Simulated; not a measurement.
# Kick test of a cell of SnS₂

The cell was found from a structure generator's guess, not taken from experiment.

Theory: DFT PBE, scalar-relativistic, plane waves, PAW. Plane waves to 420 eV, a k mesh through Γ of 10×10×10 on the computed 3-atom cell and Gaussian smearing (0.02 eV); no spin polarisation.

The cell below (3 atoms, space group Imm2 (No. 44)) is relaxed within its symmetry.

```yaml
crystal:
  lattice:
    - [-2.48037, 2.70461, 2.94689]
    - [2.48037, -2.70461, 2.94689]
    - [2.48037, 2.70461, -2.94689]
  atoms:
    - { symbol: Sn, position: [0.31855, 0.81855, 0.50000] }
    - { symbol: S, position: [0.94622, 0.24746, 0.69876] }
    - { symbol: S, position: [0.54869, 0.24746, 0.30124] }
```

For the test a repeat of it with 6 atoms (edges 4.71, 4.71, 7.70 Å) was strained at random (σ = 1.5 % a component), the atoms were moved at random (σ = 0.05 Å), and all was relaxed again on a coarse 6×6×4 mesh (in the run’s order of axes) with 0.20 eV smearing, with no symmetry imposed.

Task: Does it come back?

Result: It returns, within 1 meV/atom of the unmoved cell on that mesh and with the same symmetry when read at 0.1 Å. No instability shows in this cell; modes of other wave vectors, which need another repeat, aren't tested.

Wall times, where recorded: PBE single point (6 atoms), 18 s; PBE cell relaxation (2 runs, 3 to 6 atoms), 3 to 3.4 min each. They ran on one thread of Arm Neoverse V2. The times give a sense of scale, and aren't a controlled comparison. The hosts were shared with other jobs. The program was a development build.
